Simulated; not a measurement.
The calculation used DFT PBE, scalar-relativistic, plane waves, PAW. Settings: cutoff 420 eV, Γ-centred meshes spaced at most about 0.3 Å⁻¹, and about 0.25 Å⁻¹ or finer for metals (2π included), Gaussian smearing. No spin polarisation in the final relaxations.

Each of these unrelaxed guesses is relaxed in cell and atoms within its symmetry. A guess keeps its type if space group and coordination stay and the shape of the cell changes little (axis ratios within about 15 %, angles within 6°); the volume may change.

1. TaHBr2

```cif
data_structure
_symmetry_space_group_name_H-M 'P3m1'
_symmetry_Int_Tables_number 156
_cell_length_a 4.1824
_cell_length_b 4.1824
_cell_length_c 6.8696
_cell_angle_alpha 90.000
_cell_angle_beta 90.000
_cell_angle_gamma 120.000
_cell_volume 104.07
loop_
_atom_site_label
_atom_site_type_symbol
_atom_site_symmetry_multiplicity
_atom_site_Wyckoff_symbol
_atom_site_fract_x
_atom_site_fract_y
_atom_site_fract_z
_atom_site_occupancy
Ta1 Ta 1 a 0.00000 0.00000 0.99965 1
H1 H 1 b 0.33333 0.66667 0.49669 1
Br1 Br 1 b 0.33333 0.66667 0.11781 1
Br2 Br 1 a 0.00000 0.00000 0.63385 1
```

2. Zr3F2

```cif
data_structure
_symmetry_space_group_name_H-M 'R32:H'
_symmetry_Int_Tables_number 155
_cell_length_a 5.6446
_cell_length_b 5.6446
_cell_length_c 7.0113
_cell_angle_alpha 90.000
_cell_angle_beta 90.000
_cell_angle_gamma 120.000
_cell_volume 193.46
loop_
_atom_site_label
_atom_site_type_symbol
_atom_site_symmetry_multiplicity
_atom_site_Wyckoff_symbol
_atom_site_fract_x
_atom_site_fract_y
_atom_site_fract_z
_atom_site_occupancy
Zr1 Zr 9 e 0.33333 0.41157 0.16667 1
F1 F 6 c 0.33333 0.66667 0.91877 1
```

3. In3Sb2As

```cif
data_structure
_symmetry_space_group_name_H-M 'P3m1'
_symmetry_Int_Tables_number 156
_cell_length_a 4.2302
_cell_length_b 4.2302
_cell_length_c 10.3619
_cell_angle_alpha 90.000
_cell_angle_beta 90.000
_cell_angle_gamma 120.000
_cell_volume 160.58
loop_
_atom_site_label
_atom_site_type_symbol
_atom_site_symmetry_multiplicity
_atom_site_Wyckoff_symbol
_atom_site_fract_x
_atom_site_fract_y
_atom_site_fract_z
_atom_site_occupancy
In1 In 1 a 0.00000 0.00000 0.00000 1
In2 In 1 b 0.33333 0.66667 0.66667 1
In3 In 1 c 0.66667 0.33333 0.33333 1
Sb1 Sb 1 b 0.33333 0.66667 0.91667 1
Sb2 Sb 1 c 0.66667 0.33333 0.58333 1
As1 As 1 a 0.00000 0.00000 0.25000 1
```

4. Mg2ZnS3

```cif
data_structure
_symmetry_space_group_name_H-M 'I-4m2'
_symmetry_Int_Tables_number 119
_cell_length_a 3.8332
_cell_length_b 3.8332
_cell_length_c 16.2629
_cell_angle_alpha 90.000
_cell_angle_beta 90.000
_cell_angle_gamma 90.000
_cell_volume 238.96
loop_
_atom_site_label
_atom_site_type_symbol
_atom_site_symmetry_multiplicity
_atom_site_Wyckoff_symbol
_atom_site_fract_x
_atom_site_fract_y
_atom_site_fract_z
_atom_site_occupancy
Mg1 Mg 4 f 0.50000 0.00000 0.41667 1
Zn1 Zn 2 c 0.00000 0.50000 0.25000 1
S1 S 2 a 0.00000 0.00000 0.00000 1
S2 S 4 e 0.50000 0.50000 0.16667 1
```

Task: Which guesses survive the relaxation?

Result: Guesses 3 and 4 keep their type.

```
guess  kept  start group  end group  V start (Å³/atom)  V end  b/a and c/a, end over start  nearest neighbours start  nearest neighbours end
    1    no         P3m1       P3m1               26.0   20.5                   1.00, 1.61           Br 4, H 4, Ta 4         Br 3, H 3, Ta 4
    2    no          R32        R32               12.9   17.1                   1.00, 1.40                 F 6, Zr 8               F 6, Zr 4
    3   yes         P3m1       P3m1               26.8   34.2                   1.00, 1.00          As 4, In 4, Sb 4        As 4, In 4, Sb 4
    4   yes        I-4m2      I-4m2               19.9   22.1                   1.00, 1.00           Mg 4, S 4, Zn 4         Mg 4, S 4, Zn 4
```

Neighbours count within 15 % of an atom's shortest distance; end groups are read at 0.02 Å (0.05 Å in metals).

Weakly bound directions are ill-defined at this level, which has no dispersion term (TaHBr2 P3m1). Spin–orbit coupling, which can matter for Sb and Ta, is left out. A magnetic state wasn't ruled out in cells without spin, among them TaHBr2 P3m1. Cells relaxed within their symmetry can be saddle points.

Timing: 4 of the runs behind this (PBE cell relaxation; inputs of 4 to 6 atoms) took 55 s to 6.2 min of wall time each, on one thread of Arm Neoverse V1 or Intel Xeon Platinum 8259CL (Skylake/Cascade Lake). Launch command: `dft run input.yaml --threads 1 --pin off --max-ram 2560MiB --backend cpu --events-out ev --progress --plain --runs-dir out`. The hosts were shared, so the times are rough. The program was a development build.
